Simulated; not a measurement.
# TePt: band structure with HSE03

TePt:

```
Pt Te
1.0
     0.00000    3.24504    3.24504
     3.24504    0.00000    3.24504
     3.24504    3.24504    0.00000
Pt Te
1 1
Direct
  0.00000 0.00000 0.00000
  0.25000 0.25000 0.25000
```

Measurements of this composition are mostly on another form, of space group No. 166.

```json
{"Program": "unnamed code", "Task": "band structure", "Functional": "HSE03", "Potentials or basis": "built-in PAW", "Cutoff": "420 eV (not typed: the program's choice for these potentials)", "k mesh": "4 × 4 × 4", "Occupations": "fermi-dirac, width 0.05 eV", "Spin": "no spin polarisation", "Path": "[[\"G\", \"X\", \"W\", \"K\", \"G\", \"L\", \"U\", \"W\", \"L\", \"K\"], [\"U\", \"X\"]]", "Points for each segment of the path": "4"}
```

```yaml
Pressure: -12.2 GPa
Band_gap_on_the_k_mesh: none (metal or under the smearing width)
```

Levels at the corners of the path, in eV from the Fermi level:
| point | band 16 | band 17 | band 18 | band 19 | band 20 | band 21 |
| --- | --- | --- | --- | --- | --- | --- |
| Γ | 1.59 | 2.13 | 2.13 | 2.13 | 6.22 | 6.22 |
| X | -2.10 | -0.80 | -0.80 | 4.38 | 4.46 | 9.60 |
| W | -1.58 | -1.56 | -0.42 | 5.36 | 6.38 | 7.22 |
| K | -1.73 | -1.12 | -0.25 | 4.52 | 5.86 | 8.68 |
| Γ | 1.59 | 2.13 | 2.13 | 2.13 | 6.22 | 6.22 |
| L | -2.02 | 0.81 | 0.81 | 2.96 | 7.13 | 7.13 |
| U | -1.73 | -1.12 | -0.25 | 4.52 | 5.86 | 8.68 |
| W | -1.58 | -1.56 | -0.42 | 5.36 | 6.38 | 7.22 |
| L | -2.02 | 0.81 | 0.81 | 2.96 | 7.13 | 7.13 |
| K | -1.73 | -1.12 | -0.25 | 4.52 | 5.86 | 8.68 |
| U | -1.73 | -1.12 | -0.25 | 4.52 | 5.86 | 8.68 |
| X | -2.10 | -0.80 | -0.80 | 4.38 | 4.46 | 9.60 |

It took 29 s on 1 × NVIDIA H100 80GB HBM3 with 2 threads of AMD EPYC 7R13 Processor (Zen 3) (shared host), peak memory 1.9 GiB.

Caveat: the k mesh is coarse (spacing up to 0.42 Å⁻¹), so the values aren't converged, least of all with exact exchange; spin-orbit coupling is left out, which moves the levels of the heavy elements; the PAW data sets come from PBE, with cores solved anew for the run's functional, which leaves a small shift of forces and pressure; the thresholds are loose for stress.
